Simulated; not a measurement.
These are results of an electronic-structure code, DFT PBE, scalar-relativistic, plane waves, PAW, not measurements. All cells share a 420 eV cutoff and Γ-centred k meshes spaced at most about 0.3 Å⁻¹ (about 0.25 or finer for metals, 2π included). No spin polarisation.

All energies are static (0 K, no zero-point motion).

Two relaxed structures of NiGe6Pd:

A.

Space group Fm-3m (No. 225). a = 8.195 Å, b = 8.195 Å, c = 8.195 Å, α = 90.00°, β = 90.00°, γ = 90.00°
```json
{"atom": "Ni", "site": "4a", "symmetry": "m-3m", "x": "0.0000", "y": "0.0000", "z": "0.0000"}
{"atom": "Ge", "site": "24d", "symmetry": "m.mm", "x": "0.7500", "y": "0.0000", "z": "0.7500"}
{"atom": "Pd", "site": "4b", "symmetry": "m-3m", "x": "0.5000", "y": "0.0000", "z": "0.0000"}
```

B.

Space group R-3m:H (No. 166). a = 7.964 Å, b = 7.964 Å, c = 8.372 Å, α = 90.00°, β = 90.00°, γ = 120.00°
```tsv
atom	site	symmetry	x	y	z
Ni	3b	-3m	0.0000	0.0000	0.5000
Ge	18h	.m	0.1858	0.3716	0.4844
Pd	3a	-3m	0.0000	0.0000	0.0000
```

Problem. Which form is favoured at zero pressure, and by what margin per atom?

Solution. B is lower, by 58 meV/atom. A has space group Fm-3m (No. 225), 17.2 Å³/atom and no gap on its mesh; B has space group R-3m (No. 166), 19.2 Å³/atom and no gap. Counting Ge atoms around Ni and Pd (those within 1.25 times the shortest such distance or 1.15 times the sum of covalent radii; the shortest distance is added where it is long for a bond), A has Ni 12 from 2.9 Å, Pd 12 and B has Ni 6, Pd 6. B holds Ge–Ge bonds in all directions (shortest 2.58 Å); in A the shortest Ge–Ge distance is 2.90 Å, near bonding range too. The lower one is the more open, so pressure narrows the difference. Even the lower one lies +0.12 eV/atom against the reference forms of the elements (uncorrected), so neither is stable at this level. In A, Ni is surrounded by 12 Ge at 2.90 Å; Ge is surrounded by 2 Ni at 2.90 Å, 2 Pd at 2.90 Å and 8 Ge at 2.90 Å; Pd has 12 Ge at 2.90 Å. In B, Ni is surrounded by 6 Ge at 2.57 Å; Ge is surrounded by 1 Pd at 2.54 Å, 1 Ni at 2.57 Å and 3 Ge at 2.58 Å; Pd is surrounded by 6 Ge at 2.54 Å. Both come from invented guesses. The lowest form computed isn't among them: it has space group P-6m2 (No. 187), 18.9 Å³/atom and lies 94 meV/atom below the best shown.

A magnetic state wasn't ruled out in cells without spin, among them Fm-3m, R-3m. Cells relaxed within their symmetry can be saddle points. Some structure types and database cells were kept out of the candidates from the start, so a known form may be missing.

The preference for the rhombohedral form probably reflects bonding more than packing efficiency. In the cubic structure, one close-packed spacing must serve Ni–Ge, Pd–Ge and Ge–Ge contacts alike, leaving all of them long for directed bonds. The rhombohedral form gives up density for fewer, shorter contacts, which should improve metal d–Ge p overlap and restore some Ge–Ge covalency. The compromise is incomplete: Ge–Ge at 2.58 Å is still stretched relative to elemental germanium, and Ni–Ge is longer than Pd–Ge although Ni is the smaller atom. This suggests that the germanium framework holds Ni in an oversized site, which may contribute to the unfavourable formation energy.

The ordering therefore shows which of two poor arrangements is less strained, not what NiGe6Pd would adopt. Even the lower-lying P-6m2 form remains slightly above the elements. Since nickel and palladium are both known to form stable germanides, separation into these and germanium is the more likely outcome at this composition.
